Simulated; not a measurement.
A run on WTe2 as a 2H monolayer left the output below. The cell was relaxed with r2SCAN and then strained (in-plane biaxial +1.0 %), with the atoms relaxed again with r2SCAN; k points keep the names of the unstrained zone.

The cell:
```
CELL_PARAMETERS angstrom
3.59598 0.00000 0.00000
-1.79799 3.11421 0.00000
0.00000 0.00000 31.69871
ATOMIC_POSITIONS crystal
W 0.33333 0.66667 0.28392
Te 0.66667 0.33333 0.34006
Te 0.66667 0.33333 0.22779
```
Two periodic directions, a and b.

Output, abridged:
```
scf.n_extra_bands = 4 over 23 filled bands (N_el = 46.0): the run solves 27 bands
Pseudopotential: W, paw, valence charge 14, recommended cutoff 420 eV
Pseudopotential: Te, paw, valence charge 16, recommended cutoff 420 eV
Crystal: 3 atoms, lattice volume = 354.982 Å³
Basis set: ecut = 420 eV, 6813 PW (Γ)
Symmetry: 12 space group operations
Space group: P-6m2 (ITA 187)
k-points: 7 of 36 (time reversal used)
Exchange kernel: α = 0.2500, screened, ω = 0.2079 Å⁻¹, Wigner–Seitz truncation, v(0) = 1046.2943 eV·Å³, q-mesh 6×6×1
preconditioner: auto → none  [insulator: Δε(μ)=1.311 eV  ℏωp=8.4 eV]
hybrid outer 1: dexx = +8.494e-3 eV, tail = 1.12e-4 eV
hybrid outer 2: dexx = +8.780e-7 eV, tail = 1.57e-8 eV, Δε = 3.84e-3 eV, ΔF = 5.59e-3 eV/Å
hybrid SCF converged: 2 outer / 12 inner (+5 warm-up)
Free energy (F): -24354.735181 eV
Fermi energy:    -5.062507 eV
--- Forces (eV/Å), atoms counted from 1 ---
  atom   1  W       0.00000      0.00000      0.00000
  atom   2  Te      0.00000      0.00000    -0.18911
  atom   3  Te      0.00000      0.00000      0.18911
--- 2D stress c σ (N/m, compression-positive) ---
       -2.764960       0.000000       0.000000
        0.000000      -2.764960       0.000000
        0.000000       0.000000       0.000000
  P = ½ c Tr σ = -2.7650 N/m
--- Band table (eV; the first three rows and the last of 7) ---
  k-point 0: bands = […, -7.3657, -7.3657, -7.1239, -6.2677, -6.2677, -5.4883, -1.5491, -1.5491, -1.2128, -1.2128]
  k-point 1: bands = […, -8.3737, -7.8493, -7.0213, -6.8094, -6.2907, -5.6807, -2.5380, -2.2543, -1.9095, -1.0860]
  k-point 2: bands = […, -9.5369, -9.3500, -7.6315, -6.8635, -6.3175, -6.2889, -2.8994, -2.7593, -1.6500, -0.5543]
  k-point 6: bands = […, -10.3188, -9.5674, -8.7395, -8.5745, -7.1716, -5.0625, -3.7602, -2.3195, -1.6625, 0.0216]
```

bands.tsv, columns around the gap (it counts bands from 0):
```tsv
# k_distance	band_18	band_19	band_20	band_21	band_22	band_23	band_24	band_25	band_26
# fermi_ev = -5.062507
# [0, 0, 0] at k_distance = 0.000000
# [0.5, 0, 0] at k_distance = 1.008793
# [0.3333333333, 0.3333333333, 0] at k_distance = 1.591220
# levels_relative_to = fermi_ev
0.000	-2.303	-2.061	-1.205	-1.205	-0.426	3.513	3.513	3.850	3.850
1.009	-4.097	-2.906	-1.974	-1.115	-0.865	2.101	2.502	3.572	4.092
1.591	-4.505	-3.677	-3.512	-2.109	0.000	1.302	2.743	3.400	5.084
```
In order the rows are Γ, M, K.

**Question.** Write the input file that gave this output.

**Answer.**
```yaml
crystal:
  # lattice and atoms as above
  periodic: [true, true, false]
kpoints:
  mp_grid: { grid: [6, 6, 1] }
  band_path:
    path: [[0.0, 0.0, 0.0], [0.5, 0.0, 0.0], [0.3333333333, 0.3333333333, 0.0]]
    npoints: 1
hamiltonian:
  xc: hse06
scf:
  occupations: { method: fixed }
  n_extra_bands: 4
output:
  forces: true
  stress: true
  eigenvalues: true
```
The exchange loop shows exact exchange. A stress in N/m and a mesh with one point along c mark a sheet. A single point prints forces and stress when the output block asks for them. Close relatives of this functional can't be ruled out from these lines alone. Keys that only write grids to files are left aside. Not every key shows in the log; this is the file that was used.

It took 27 s on 1 × NVIDIA H100 80GB HBM3 with 2 threads of AMD EPYC 7R13 Processor (Zen 3), on a shared host, load about 2.7 per core; peak host memory 3.6 GiB.

The values are computed, spin-unpolarised, and not measurements.

No spin-orbit coupling is included; it can move band edges with weight on the heavy atoms by tenths of an eV.

The meshes of the hybrids are coarse, so their gaps aren't converged to the digits shown.
